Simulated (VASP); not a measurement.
# AsH: convergence, zero-field splitting by spin-spin coupling

AsH, molecule in box, 2 atoms in the cell. PBE, spin-spin zero-field splitting; PAW potentials As, H (PBE set). VASP 6.6.1.

Wanted: D within 1 %.

Spin moment (muB): 2.

The series start from PRECFOCK: Accurate; Cutoff (eV): 430; Vacuum (Å): 8. Each series keeps the choices made before it, and each single choice may use up half of a tolerance. Times cover all steps of a run.

## PRECFOCK

| PRECFOCK | D (MHz) |
|---|---|
| Accurate | 8194 |
| Normal | 8194 |
| Fast | 8141 |

Chosen: Accurate.

## Cutoff (eV)

| Cutoff (eV) | D (MHz) |
|---|---|
| 300 | 8191 |
| 360 | 8192 |
| 430 | 8194 |
| 520 | 8195 |
| 700 (reference) | 8196 |

Chosen: 300, the loosest value from which every tighter one stays within half of the tolerance.

## Vacuum (Å)

| Vacuum (Å) | D (MHz) |
|---|---|
| 6 | 8828 |
| 8 | 8191 |
| 10 | 8050 |
| 12 | 8006 |
| 15 (reference) | 7983 |

Chosen: 12.

## All choices together

| Input | D (MHz) |
|---|---|
| default cutoff and precision without LASPH, at the starting vacuum (naive) | 8211 |
| chosen settings | 8006 |
| reference settings throughout | 7988 |

The tolerance is met.

## The input

INCAR.step1:
```
PREC = Accurate
ENCUT = 300
EDIFF = 1E-6
NELM = 200
ALGO = Normal
ISMEAR = 0
SIGMA = 0.01
LREAL = False
LASPH = True
LMAXMIX = 4
LORBIT = 11
LWAVE = True
LCHARG = False
GGA = PE
ISYM = 0
ISPIN = 2
NUPDOWN = 2
MAGMOM = 1 1
NBANDS = 9
IBRION = 2
NSW = 40
EDIFFG = -0.01
```

INCAR.step2:
```
PREC = Accurate
ENCUT = 300
EDIFF = 1E-7
NELM = 200
ALGO = Normal
ISMEAR = 0
SIGMA = 0.01
LREAL = False
LASPH = True
LMAXMIX = 4
LORBIT = 11
LWAVE = False
LCHARG = False
GGA = PE
ISYM = 3
ISPIN = 2
NUPDOWN = 2
MAGMOM = 1 1
NBANDS = 9
LDMATRIX = True
ISTART = 1
PRECFOCK = Accurate
```

KPOINTS:
```
k-points
0
Gamma
  1 1 1
```

POSCAR.step1:
```
AsH
1.0
   12.0000000000      0.0000000000      0.0000000000
    0.0000000000     12.3000000000      0.0000000000
    0.0000000000      0.0000000000     14.1300000000
As H
1 1
Direct
    0.5000000000      0.5000000000      0.4458598700
    0.5000000000      0.5000000000      0.5541401300
```

Commands (each step's output is kept before the next begins):
```
cat potpaw_PBE.64/As/POTCAR potpaw_PBE.64/H/POTCAR > POTCAR
cp INCAR.step1 INCAR
cp POSCAR.step1 POSCAR
mpirun -np 4 vasp_std > vasp.out
cp CONTCAR POSCAR
cp INCAR.step2 INCAR
mpirun -np 4 vasp_std > vasp.out
```

Limits: The spin-orbit part of D isn't included, and with heavy atoms it is far larger than this; images across the vacuum add a share that falls as the box grows.

The chosen input took VASP 6.6.1 95 s on 4 cores (Intel Xeon Platinum 8259CL @ 2.50GHz (Skylake/Cascade Lake)), a shared host.
